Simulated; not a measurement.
## Notes on LiGa₂Au

```
CELL_PARAMETERS angstrom
-0.00215 3.08483 3.04346
3.10869 -0.01847 3.05978
3.09132 3.08379 -0.00111
ATOMIC_POSITIONS crystal
Li 0.11084 0.95185 0.01172
Ga 0.20225 0.26554 0.18142
Ga 0.70845 0.74127 0.77888
Au 0.50324 0.56344 0.44768
```

Method: LDA, no spin polarisation; PAW, plane waves to 420 eV, 5×5×5 (shifted by 0.5, 0, 0 steps) mesh, methfessel-paxton occupations (width 0.0466 eV), atoms fixed.

(1) Is it stable against the elements?

(2) What does the stress say?

(3) What happens at the Fermi level?

(4) Which atom feels the largest force, and which way?

(5) How is the charge shared?

(6) Describe some of the short contacts.

Origin: a cell with some sites substituted, so it need not be a known compound. Caveats: the k mesh is coarse if the cell is a metal; atoms or cell far from equilibrium.

Answers

(1) -0.04 eV an atom against the elements' usual phases (free molecules for gases, crystals otherwise, with no correction for O₂ or N₂), too near zero to call. Relaxing would lower it.

(2) The pressure is 11.6 GPa (compression positive), so with the atoms held at these fractions the cell would first expand; the forces are large, so a full relaxation may end otherwise. The principal stresses 6.3, 12.7, 15.7 GPa differ, so its shape would change too.

(3) It is a metal, with about 0.98 states/eV a cell as the mean within 0.25 eV of the Fermi level, mostly Ga p (54 %) and Ga s (24 %).

(4) The largest is on Li1: 2.93 eV/Å, components (-0.21, -2.12, -2.01). It makes 137° with the line to a nearest neighbour, Ga2 at 2.10 Å, pointing away from it.

(5) Bader charges in e: Li +0.80, Ga +0.16 to +0.19, Au -1.16. In the mean Li gives up most and Au takes most.

(6) Li–Ga at 2.10 Å: least valence density 0.21 e/Å³ and ELF 0.07 there. Ga–Au at 2.39 Å: least valence density 0.55 e/Å³ and ELF 0.37 there. Au–Li at 2.57 Å: least valence density 0.18 e/Å³ and ELF 0.06 there. These are pseudo-fields; inside the PAW spheres they differ from the all-electron ones.

Time and hardware: the run behind this (4 atoms in its input) took 52 s of wall time on 2 threads (processor not recorded). The program was a development build.
